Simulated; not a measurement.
**What DFT gives for PtAu**

```yaml
crystal:
  lattice:
    - [4.15936, 0.00000, 0.00000]
    - [0.00000, 4.15936, 0.00000]
    - [0.00000, 0.00000, 3.90682]
  atoms:
    - { symbol: Pt, position: [0.00000, 0.00000, 0.00000] }
    - { symbol: Au, position: [0.00000, 0.50000, 0.50000] }
    - { symbol: Au, position: [0.50000, 0.00000, 0.50000] }
    - { symbol: Pt, position: [0.50000, 0.50000, 0.00000] }
```

Method: r2SCAN, no spin polarisation; PAW, plane waves to 500 eV, 6×6×7 Γ-centred mesh, tetrahedron occupations, atoms fixed.

Formation energy: 0.10 eV an atom against the elements' usual phases (free molecules for gases, crystals otherwise, with no correction for O₂ or N₂), so at this geometry it isn't bound against them. Relaxing would lower it.
Electronic structure: It is a metal, with about 3.6 states/eV a cell as the mean within 0.25 eV of the Fermi level, mostly Pt d (64 %) and Au d (22 %).
Stress: The pressure is -6.0 GPa (compression positive), so with the atoms held at these fractions the cell would first shrink. The principal stresses -6.8, -6.8, -4.3 GPa differ, so its shape would change too.
Charges: Bader charges in e: Pt -0.05, Au +0.05. In the mean Au gives up most and Pt takes most.
Contacts: Pt–Au at 2.85 Å: least valence density 0.31 e/Å³ and ELF 0.23 there. Pt–Pt at 2.94 Å: least valence density 0.28 e/Å³ and ELF 0.26 there. Au–Au at 2.94 Å: least valence density 0.25 e/Å³ and ELF 0.17 there. Both are smooth PAW fields, read partly inside the augmentation spheres.

Origin: a known structure type with other elements, at an estimated volume, so it need not be a known compound. Caveats: empty levels are not fully converged; forces and stress under tetrahedra may miss the slope of the energy.

The run behind this (4 atoms in its input) took 30 s of wall time on one thread (processor not recorded). The program was a development build.
